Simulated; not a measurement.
Runs of the program on GePd. Symmetry: Pm-3m, No. 221, cubic system. Conventional cell: a = 3.172 Å, b = 3.172 Å, c = 3.172 Å, α = 90.00°, β = 90.00°, γ = 90.00°. Ge (site symmetry m-3m) has 8 Pd at 2.75 Å as nearest neighbours. Around Pd (site symmetry m-3m) lie 8 Ge at 2.75 Å. The cell was built by a generator and needn't be a form met in nature.

```csv
task,level,spin,cell,cutoff (eV),gap on the mesh (eV),pressure (GPa),relaxed volume (Å³/atom)
single point,HSE06,"SOC, no magnetisation",as given,420,none,(b),-
relaxation of cell and atoms,HSEsol,off,relaxed,420,none,0.0,14.70
single point,r2SCAN50,off,as given,500,none,-11.8,-
single point,r2SCAN0,off,as given,500,none,-9.5,-
relaxation of cell and atoms,HF,off,relaxed,420,none,0.0,(a)
```

Alike in all rows: potentials or basis built-in PAW; k mesh 4 × 4 × 4; smearing fermi-dirac 0.05 eV; the mesh is coarse, so values aren't converged.

Question: Estimate the missing entries.

Answer: (a) 16.20; (b) -7.2.

Caveats: all runs use coarse meshes; the PAW data sets come from PBE, with cores solved anew for the run's functional, which leaves a small shift of forces and pressure; the thresholds are loose for stress (some runs); the plane-wave basis is chosen anew once the cell has moved, so the energies of steps on either side of that aren't comparable (some runs).

A k mesh can miss the band edges, and rows without SOC leave out spin-orbit coupling on Ge, Pd.

A gap of «none» marks a metal or a gap under the smearing width.

Timing: 5 timed runs behind this (inputs of 2 atoms) took 22 to 95 s of wall time each (median 55 s), on 2 threads of AMD EPYC 7R13 (Zen 3) or Intel Xeon Platinum 8259CL (Skylake/Cascade Lake), plus one NVIDIA H100 GPU for 4 of the runs. The hosts were shared, so the times are rough. The program was a development build.
